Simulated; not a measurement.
## F started on a P site in zincblende InP, 64 atoms, charge −1

All numbers come from an electronic-structure code (PAW, plane waves, no spin–orbit coupling) at the single k point (¼, ¼, ¼) without its symmetry partners. The atoms were relaxed with PBEsol in a fixed cell; other functionals are single points on those atoms unless said otherwise. The valence top and gap of the host come from its small cell on a dense mesh, with the band extrema sought between the mesh points, lined up by the mean potential, PBEsol gap 0.57 eV, r²SCAN gap 1.11 eV. The charge correction uses an assumed dielectric constant of 12.5.

Relaxed structure:

```
In P F
1.0
    11.75602    0.00000    0.00000
     0.00000   11.75602    0.00000
     0.00000    0.00000   11.75602
In P F
32 31 1
Direct
  0.00105 0.00073 0.99622
  0.99577 0.99546 0.50172
  0.00483 0.50030 0.99830
  0.99887 0.50267 0.49547
  0.50062 0.00452 0.99832
  0.50297 0.99856 0.49548
  0.50107 0.50076 0.00006
  0.53072 0.53041 0.50353
  0.25092 0.25062 0.99621
  0.25684 0.25655 0.50201
  0.24590 0.75100 0.99861
  0.25140 0.74794 0.49507
  0.75131 0.24560 0.99860
  0.74824 0.25111 0.49506
  0.75084 0.75054 0.00059
  0.71587 0.71555 0.51154
  0.25033 0.00148 0.24905
  0.25093 0.99955 0.74538
  0.25228 0.50096 0.25024
  0.25353 0.49835 0.74261
  0.75045 0.99738 0.25173
  0.75360 0.99635 0.74138
  0.75435 0.49740 0.24632
  0.75580 0.49635 0.76356
  0.00179 0.25002 0.24904
  0.99983 0.25065 0.74538
  0.99770 0.75014 0.25171
  0.99663 0.75330 0.74139
  0.50126 0.25197 0.25022
  0.49866 0.25323 0.74264
  0.49771 0.75404 0.24632
  0.49660 0.75555 0.76362
  0.12579 0.12548 0.12181
  0.12592 0.12563 0.62008
  0.12461 0.62582 0.12629
  0.12519 0.62515 0.62186
  0.62614 0.12431 0.12630
  0.62543 0.12489 0.62184
  0.62571 0.62541 0.12442
  0.37492 0.37463 0.12313
  0.38906 0.38873 0.61476
  0.37318 0.87767 0.11956
  0.37894 0.87108 0.62179
  0.87798 0.37287 0.11956
  0.87138 0.37865 0.62176
  0.87669 0.87640 0.12352
  0.86170 0.86141 0.61147
  0.37562 0.12601 0.37429
  0.37562 0.12634 0.86942
  0.37845 0.62528 0.37204
  0.37118 0.62305 0.87610
  0.87612 0.12478 0.37387
  0.87506 0.12332 0.86925
  0.87007 0.62672 0.37516
  0.88000 0.62879 0.87609
  0.12630 0.37532 0.37429
  0.12666 0.37531 0.86942
  0.12509 0.87582 0.37386
  0.12363 0.87474 0.86924
  0.62557 0.37814 0.37202
  0.62337 0.37090 0.87610
  0.62702 0.86975 0.37518
  0.62909 0.87971 0.87608
  0.61903 0.61877 0.73280
```

Chemical potentials μ are those of reference phases of the elements at zero temperature by the same functional (the usual solids, diamond for C, grey Sn, and the molecules H2, N2, O2, F2, Cl2, Br2 and S8).

```csv
functional,E(defect) − E(host) − Σ nμ + q·E_VBM (eV),monopole (eV),alignment (eV),formation energy at E_F = VBM (eV),moment (μB),"wall time, shared host"
PBEsol,-0.46,0.14,0.01,-0.31,1.0,50 s on NVIDIA H100 (relaxation)
r²SCAN,-0.19,0.14,0.01,-0.04,1.0,27 s on NVIDIA H100
```

(1) How does the monopole term follow by hand for this cubic cell?

r²SCAN one-electron levels near the gap (the ten most localised at most), from the host's valence top, not corrected for the charge's images:

| level (eV) | spin | filling | atoms sharing it | element of the atom with most weight |
| --- | --- | --- | --- | --- |
| -0.29 | down | 1.00 | 41.6 | spread |
| -0.21 | up | 1.00 | 31.0 | spread |
| -0.15 | down | 1.00 | 22.1 | spread |
| 1.14 | up | 1.00 | 16.1 | In |

The charge may sit partly in a band of the host, at the cell's one k point and not at the band edge; then the formation energy is too high and the charge correction doesn't apply as it stands.

All elements are taken at their own reference at once; growth conditions shift these energies, within the limits that competing phases set.

One k point and a cell of this size can leave errors of several tenths of an eV in such numbers.

Answers

(1) q²·α·e²/(4πε₀)/(2εL) with the Madelung constant α = 2.837 and e²/4πε₀ = 14.40 eV·Å: 1 × 2.837 × 14.40 / (2 × 12.5 × 11.756) = 0.14 eV.
